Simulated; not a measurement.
A crystal relaxed with r2SCAN in a PAW code has space group P2_1/m (No. 11) and a = 6.779 Å, b = 2.579 Å, c = 6.865 Å, β = 119.1°.

```csv
atom,site,x,y,z
Si,2e,0.3940,0.2500,0.1701
C,2e,0.1659,0.7500,0.7552
C,2e,0.2112,0.7500,0.4171
Xx,2e,0.6838,0.2500,0.3391
Xx,2e,0.2810,0.2500,0.3464
Xx,2e,0.3029,0.7500,0.9953
Xx,2e,0.9709,0.7500,0.3120
```

With r2SCAN the valence top lies at Γ–Z (0.29 of the way from Γ) and the conduction bottom at A–E (0.70 of the way from A), 2.98 eV higher; the smallest vertical gap, at Γ, is 3.23 eV. The lowest empty level at Γ lies only 26 meV higher, so the place of the conduction bottom isn't settled. The HSE06 gap is indirect, 3.95 eV (Γ–Z (0.29 of the way from Γ) to A–E (0.70 of the way from A)), below the direct gap of 4.34 eV at Γ. Meshes: r2SCAN 4×10×4, HSE06 4×6×4. r2SCAN's ε∞ is 4.8, 4.9 and 4.7 along x, y and z.

Task: Which element is Xx?
A. Bi
B. P
C. N
D. As

Result: C. Xx is N: a 14-atom cell of SiC₂N₄ built on β-Si3N4 (relaxed group P2_1/m). Around Si lie 4 N at 1.66–1.73 Å; around C lie 4 N at 1.45–1.52 Å; around C lie 4 N at 1.43–1.53 Å; around N lie 2 C at 1.45–1.47 Å and 1 Si at 1.73 Å; around N lie 2 C at 1.53 Å and 1 Si at 1.72 Å; around N lie 1 C at 1.45 Å and 2 Si at 1.66 Å; around N lie 3 C at 1.43–1.52 Å.

All values are calculated for a non-magnetic cell, which may be hypothetical.

Where an edge lies off the special points, it is a point of the mesh or the k point where a search put PBE's edge or least direct gap, reused for the other functionals, whose own edges may lie a little apart.

The meshes of the hybrids are coarse, so their gaps aren't converged to the digits shown.

For a response run the program warns that the ground state's bands aren't all converged, so ε∞ carries an extra error.

Time and hardware: 7 timed runs behind this (inputs of 14 atoms) took 5.5 s to 1.9 min of wall time each (median 21 s), on one NVIDIA H100 GPU, with 2 threads of AMD EPYC 7R13 (Zen 3). Of these: PBE band structure, 5.5 s; r2SCAN single point, 6 s; r2SCAN relaxation, 13 s; PBE relaxation, 21 s; HSE06 single point, 87 s. The times give a sense of scale, and aren't a controlled comparison. The hosts were shared with other jobs. The program was a development build.
